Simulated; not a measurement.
The calculation used DFT PBE, scalar-relativistic, plane waves, PAW. All cells share a 420 eV cutoff and Γ-centred k meshes spaced at most about 0.3 Å⁻¹ (about 0.25 or finer for metals, 2π included). No spin polarisation.

All energies are static (0 K, no zero-point motion).

Two relaxed structures of MgCdSeS2:

A.

```xyz
5
Lattice="4.8369 -6.5793 0.0000 4.8369 6.5793 0.0000 0.0000 0.0000 4.5931" Properties=species:S:1:pos:R:3 pbc="T T T"
Mg    0.0000    0.0000    0.0000
Cd    4.8369    0.0000    0.0000
Se    4.8369    0.0000    2.2966
S     8.5505    0.0000    2.2966
S     1.1234    0.0000    2.2966
```

B.

```xyz
5
Lattice="-2.5308 3.0417 4.7589 2.5308 -3.0417 4.7589 2.5308 3.0417 -4.7589" Properties=species:S:1:pos:R:3 pbc="T T T"
Mg    2.5308    0.0000    0.0000
Cd    0.0000    0.0000    4.7589
Se    0.0000    0.0000    0.0000
S     0.0000    0.0000    7.0841
S     0.0000    0.0000    2.4337
```

Question: Which is lower in energy, and by how much?

Answer: A is lower, by 153 meV/atom. A has space group Cmmm (No. 65), 58.5 Å³/atom and a gap of 0.13 eV on its mesh; B has space group Immm (No. 71), 29.3 Å³/atom and no gap. Counting S or Se atoms around Cd and Mg (for each partner element, those within 1.25 times its shortest distance or 1.15 times the sum of covalent radii, where it is the nearest in units of that sum or under 1.3), A has Mg 4, Cd 2 and B has Mg 2, Cd 2. A holds S–S pairs (shortest 2.25 Å); in B the shortest S–S distance is 3.96 Å. In A, Mg is surrounded by 4 S at 2.56 Å; around Cd lie 2 Se at 2.30 Å; Se has 2 Cd at 2.30 Å; S is surrounded by 1 S at 2.25 Å and 2 Mg at 2.56 Å. In B, Mg is surrounded by 2 Se at 2.53 Å and 2 Cd at 3.04 Å; around Cd lie 2 S at 2.33 Å and 2 Mg at 3.04 Å; around Se lie 2 S at 2.43 Å and 2 Mg at 2.53 Å; S is surrounded by 1 Cd at 2.33 Å and 1 Se at 2.43 Å. Both come from invented guesses. The lowest form computed isn't among them: it has space group P4/nmm (No. 129), 23.6 Å³/atom and lies 0.66 eV/atom below the best shown.

No dispersion correction is applied, so the spacing and binding between layers, chains or molecules are poorly described (Cmmm), and this can change margins and order among such cells. Kohn–Sham gaps at this level usually fall short of measured ones. Cells relaxed within their symmetry can be saddle points. Some structure types and database cells were kept out of the candidates from the start, so a known form may be missing.
